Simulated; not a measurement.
Below is a relaxed structure of Al3Cu. The cell was found from a structure generator's guess, not taken from experiment.

All numbers below come from an electronic-structure code, DFT PBE, scalar-relativistic, plane waves, PAW. Cutoff 420 eV, Γ-centred mesh, Gaussian smearing, no spin polarisation.

```yaml
crystal:
  lattice:
    - [2.74493, -3.89625, 0.00000]
    - [2.74493, 3.89625, 0.00000]
    - [0.00000, 0.00000, 2.82675]
  atoms:
    - { symbol: Al, position: [0.00000, 0.50000, 0.00000] }
    - { symbol: Al, position: [0.50000, 0.00000, 0.00000] }
    - { symbol: Al, position: [0.50000, 0.50000, 0.50000] }
    - { symbol: Cu, position: [0.00000, 0.00000, 0.50000] }
```

Energies over the elements count from the elements' standard structures at the same level, with no fitted energy shifts.

Task: Find its symmetry and describe it.

Result: Cmmm (No. 65), with Al and Cu ordered on fcc sites. Conventional cell: a = 5.490 Å, b = 7.793 Å, c = 2.827 Å. Al on a site of symmetry 2/m is surrounded by 8 Al at 2.74–2.83 Å and 4 Cu at 2.77 Å; around Al on a site of symmetry mmm lie 2 Cu at 2.74 Å and 10 Al at 2.77–2.83 Å; Cu has 10 Al at 2.74–2.77 Å and 2 Cu at 2.83 Å.

Task: What is its formation energy per atom?

Result: −0.05 eV/atom. A negative formation energy is needed for stability but isn't enough: competing phases decide.

Task: Is it a metal?

Result: Yes, bands cross the Fermi level on the 10×10×16 mesh.

The last run used a 10×10×16 mesh (in the run's order of axes) for its 4-atom cell and Gaussian smearing of 0.10 eV. A structure relaxed within its symmetry needn't be a true minimum.

Wall-clock times with 4 atoms in the input, where recorded: PBE single point, 1.2 s; PBE cell relaxation, 68 s. They ran on one thread of Intel Xeon Platinum 8488C (Sapphire Rapids). Launch command: `dft run input.yaml --threads 1 --pin off --max-ram 2560MiB --backend cpu --events-out ev --progress --plain --runs-dir out`. Each time covers all that its run computed. The hosts were shared with other jobs. The program was a development build.
